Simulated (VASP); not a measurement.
Wanted: the native input for a VASP 6.6.1 run.

```yaml
Task: single point
Functional: TB-mBJ
Potentials_or_basis: VASP PAW PBE potentials, release 64 (Cd, O)
Cutoff: 520 eV
k_mesh: 8 × 8 × 5
Occupations: fermi-dirac, width 0.05 eV
Spin: no spin polarisation
Further_INCAR_settings: ALGO = Normal; EDIFF = 1e-06; NBANDS = 26
```

The system is CdO.

```
CELL_PARAMETERS angstrom
3.60113 0.00000 0.00000
-1.80056 3.11867 0.00000
0.00000 0.00000 5.58685
ATOMIC_POSITIONS crystal
Cd 0.33333 0.66667 0.99387
Cd 0.66667 0.33333 0.49387
O 0.33333 0.66667 0.38613
O 0.66667 0.33333 0.88613
```

Measurements of this composition are mostly on another form, of space group No. 225.

The input as run:

POSCAR

```
CdO                                     
1.0
    3.6011263457      0.0000000000      0.0000000000
   -1.8005631728      3.1186668976     -0.0000000000
    0.0000000000      0.0000000000      5.5868489220
  Cd              O             
     2     2
Direct
     0.3333333332999970    0.6666666667000030    0.9938702807508720
     0.6666666667000030    0.3333333332999970    0.4938702807508720
     0.3333333332999970    0.6666666667000030    0.3861297192491306
     0.6666666667000030    0.3333333332999970    0.8861297192491305
```

INCAR.step1

```
SYSTEM = CdO
PREC     = Accurate       ! precision mode
ENCUT    = 520            ! plane-wave cutoff, eV
EDIFF    = 1E-5           ! SCF threshold, eV
ISMEAR   = -1             ! smearing method
SIGMA    = 0.05           ! smearing width, eV
LREAL    = .FALSE.        ! projectors in reciprocal space
LASPH    = .TRUE.         ! aspherical terms in the spheres
NELM     = 100            ! most SCF steps
ALGO     = Normal         ! electronic algorithm
ISIF     = 2              ! what is computed and relaxed
LWAVE    = .TRUE.         ! write WAVECAR
LCHARG   = .FALSE.        ! write CHGCAR
NBANDS   = 26             ! bands
GGA      = PE             ! functional
```

INCAR.step2

```
SYSTEM = CdO
PREC     = Accurate       ! precision mode
ENCUT    = 520            ! plane-wave cutoff, eV
EDIFF    = 1E-6           ! SCF threshold, eV
ISMEAR   = -1             ! smearing method
SIGMA    = 0.05           ! smearing width, eV
LREAL    = .FALSE.        ! projectors in reciprocal space
LASPH    = .TRUE.         ! aspherical terms in the spheres
NELM     = 100            ! most SCF steps
ALGO     = Normal         ! electronic algorithm
ISIF     = 2              ! what is computed and relaxed
LWAVE    = .FALSE.        ! write WAVECAR
LCHARG   = .FALSE.        ! write CHGCAR
METAGGA  = MBJ            ! meta-GGA
NBANDS   = 26             ! bands
ISTART   = 1
```

KPOINTS

```
Automatic mesh
0
G
  8 8 5
  0 0 0
```

Potentials or basis: VASP PAW PBE potentials, release 64 (Cd, O).

The run is started by

```sh
$ cat potpaw_PBE.64/Cd/POTCAR potpaw_PBE.64/O/POTCAR > POTCAR
$ cp INCAR.step1 INCAR
$ mpirun -np 1 vasp_std > vasp.out
$ cp INCAR.step2 INCAR
$ mpirun -np 1 vasp_std > vasp.out
```

It gave:

```json
{
 "Band gap on the k mesh": "1.56 eV, direct"
}
```

It took 3.4 min on 1 thread of AMD EPYC 9R45 (Zen 5), on a shared host, peak memory 0.17 GiB.
